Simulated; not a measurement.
Theory: DFT PBE, scalar-relativistic, plane waves, PAW. All cells share a 420 eV cutoff and Γ-centred k meshes spaced at most about 0.3 Å⁻¹ (about 0.25 or finer for metals, 2π included). No spin polarisation.

Temperature and zero-point effects are left out.

Two relaxed structures of RbLa2Cl2:

A.

Space group P6/mmm (No. 191). a = 7.121 Å, b = 7.121 Å, c = 5.575 Å, α = 90.00°, β = 90.00°, γ = 120.00°
```json
{"atom": "Rb", "site": "1b", "symmetry": "6/mmm", "x": "0.0000", "y": "0.0000", "z": "0.5000"}
{"atom": "La", "site": "2d", "symmetry": "-6m2", "x": "0.3333", "y": "0.6667", "z": "0.5000"}
{"atom": "Cl", "site": "2c", "symmetry": "-6m2", "x": "0.3333", "y": "0.6667", "z": "0.0000"}
```

B.

Space group P-3m1 (No. 164). a = 4.888 Å, b = 4.888 Å, c = 10.454 Å, α = 90.00°, β = 90.00°, γ = 120.00°
```csv
atom,site,symmetry,x,y,z
Rb,1a,-3m.,0.0000,0.0000,0.0000
La,2d,3m.,0.3333,0.6667,0.6194
Cl,2d,3m.,0.6667,0.3333,0.6590
```

Task: Which would you expect to be lower, and how large is the difference?

Result: B is lower, by 164 meV/atom. A has space group P6/mmm (No. 191), 49.0 Å³/atom and no gap on its mesh; B has space group P-3m1 (No. 164), 43.3 Å³/atom and no gap. Counting Cl atoms around La and Rb (those within 1.25 times the shortest such distance or 1.15 times the sum of covalent radii; the shortest distance is added where it is long for a bond), A has Rb 12 from 5.0 Å, La 2 and B has Rb 6 from 4.5 Å, La 4. The denser one is the lower, and pressure would at first widen the difference. In A, around Rb lie 6 La at 4.11 Å; La is surrounded by 2 Cl at 2.79 Å, 3 Rb at 4.11 Å and 3 La at 4.11 Å; Cl is surrounded by 2 La at 2.79 Å. In B, Rb has 6 Cl at 4.55 Å, 6 La at 4.88 Å and 6 Rb at 4.89 Å; La has 4 Cl at 2.85–2.91 Å, 3 La at 3.77 Å, 3 Rb at 4.88 Å and 6 La at 4.89 Å; Cl has 4 La at 2.85–2.91 Å, 3 Cl at 4.36 Å and 3 Rb at 4.55 Å. Both come from invented guesses. The lowest form computed isn't among them: it has space group I4/mmm (No. 139), 36.6 Å³/atom and lies 169 meV/atom below the best shown.

In P6/mmm, P-3m1 an odd number of electrons in the primitive cell allows no gap without spin; a larger cell or a magnetic state could open one. A magnetic state wasn't ruled out in cells without spin, among them P6/mmm, P-3m1. Cells relaxed within their symmetry can be saddle points. Some types were kept out of the candidates beforehand, so the set may lack a known form.
